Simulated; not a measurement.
**Be3Te2S under compression: one row to predict**

It was reached by relaxing an invented guess, and it needn't be the stable form of this composition.

All numbers below come from DFT PBE, scalar-relativistic, plane waves, PAW. Settings of the last relaxation (12-atom cell): 420 eV, 4×4×4 k points, Gaussian smearing of 0.02 eV, no spin polarisation.

```
CELL_PARAMETERS angstrom
5.71788 -3.28995 0.00000
5.71788 3.28995 0.00000
0.00000 0.00000 6.26890
ATOMIC_POSITIONS crystal
Be 0.86362 0.13638 0.34577
Be 0.13638 0.86362 0.84577
Be 0.16397 0.53685 0.38948
Be 0.83603 0.46315 0.88948
Be 0.53685 0.16397 0.88948
Be 0.46315 0.83603 0.38948
Te 0.16795 0.50679 0.00104
Te 0.83205 0.49321 0.50104
Te 0.50679 0.16795 0.50104
Te 0.49321 0.83205 0.00104
S 0.84543 0.15457 0.99819
S 0.15457 0.84543 0.49819
```

The cell was set to several volumes, with shape and atoms relaxed at each where symmetry leaves them free. Pressure is positive in compression, and energies count from the lowest row.

```csv
row,V (Å³/atom),P (GPa),ΔE (meV/atom),gap on mesh (eV)
1,17.296,10.82,71.6,2.11
2,17.886,?,?,?
3,18.475,4.59,16.0,2.39
4,19.065,2.12,3.8,2.51
5,19.655,-0.01,0.0,2.56
6,20.244,-1.85,3.5,2.60
7,20.834,-3.43,13.3,2.64
8,21.620,-5.20,34.6,2.68
```

Task: Find B = −V·ΔP/ΔV from rows 4 and 6 and from rows 1 and 3, and from the two its slope B′ and its value B0 at zero pressure.

Result: Rows 4 and 6 give −(19.065 + 20.244)/2 × (-1.85 − (2.12))/(20.244 − 19.065) = 66.2 GPa at a mean pressure of 0.14 GPa. Rows 1 and 3 give −(17.296 + 18.475)/2 × (4.59 − (10.82))/(18.475 − 17.296) = 94.5 GPa at a mean pressure of 7.71 GPa. So B′ = (94.5 − 66.2)/(7.71 − (0.14)) = 3.74 and B0 = 66.2 − 3.74 × (0.14) = 65.7 GPa. A third-order Birch–Murnaghan fit to all the energies gives B0 = 65.9 GPa and B′ = 4.0.

Task: Estimate the pressure and energy of row 2.

Result: From row 5, V0 = 19.655 × (1 + (-0.01)/65.7) = 19.652 Å³/atom. Murnaghan's form P = (B0/B′)·[(V0/V)^B′ − 1] gives (65.7/3.74) × [(19.652/17.886)^3.74 − 1] = 7.42 GPa; the computed pressure is 7.47 GPa, so the estimate is off by -0.05 GPa. The work of compression from row 3, with the mean of the two pressures, gives ΔE = 16.0 + (7.42 + 4.59)/2 × (18.475 − 17.886)/160.2 × 1000 = 38.1 meV/atom (1 eV/Å³ = 160.2 GPa); the computed value is 38.1 meV/atom.

Task: Fit the gap against pressure through the other rows and estimate it at the computed pressure of row 2.

Result: Over the 7 rows the mean pressure is 1.0057 GPa and the mean gap is 2.499 eV. The sums of products of deviations are S_xx = 177.8 and S_xy = -6.295, so the slope is -6.295/177.8 = -0.0354 (r = -0.98, rms misfit 0.03 eV). At 7.47 GPa the line gives 2.499 + (-0.0354) × (7.47 − 1.0057) = 2.27 eV. The computed value is 2.26 eV, so the line is off by +0.01 eV, less than the largest miss among the fitted rows (0.05 eV).

These runs have no spin–orbit coupling, which can matter for Te. Kohn–Sham gaps at this level usually fall short of measured ones. The missing spin–orbit coupling can work the other way here. All volumes keep the k mesh of the relaxed cell. A later test with randomly moved atoms came back to the same energy, though modes that don't fit the test's cell weren't probed.

Wall times with 12 atoms in the input, where recorded: PBE cell relaxation (2 runs), 28 to 93 s each; PBE fixed-volume relaxation (7 runs), 81 s to 2 min each. They ran on one thread of AMD EPYC 7R43 (Zen 3). Launch command: `dft run input.yaml --threads 1 --pin off --max-ram 2560MiB --backend cpu --events-out ev --progress --plain --runs-dir out`. The times give a sense of scale, and aren't a controlled comparison. The hosts were shared, and the program was a development build.
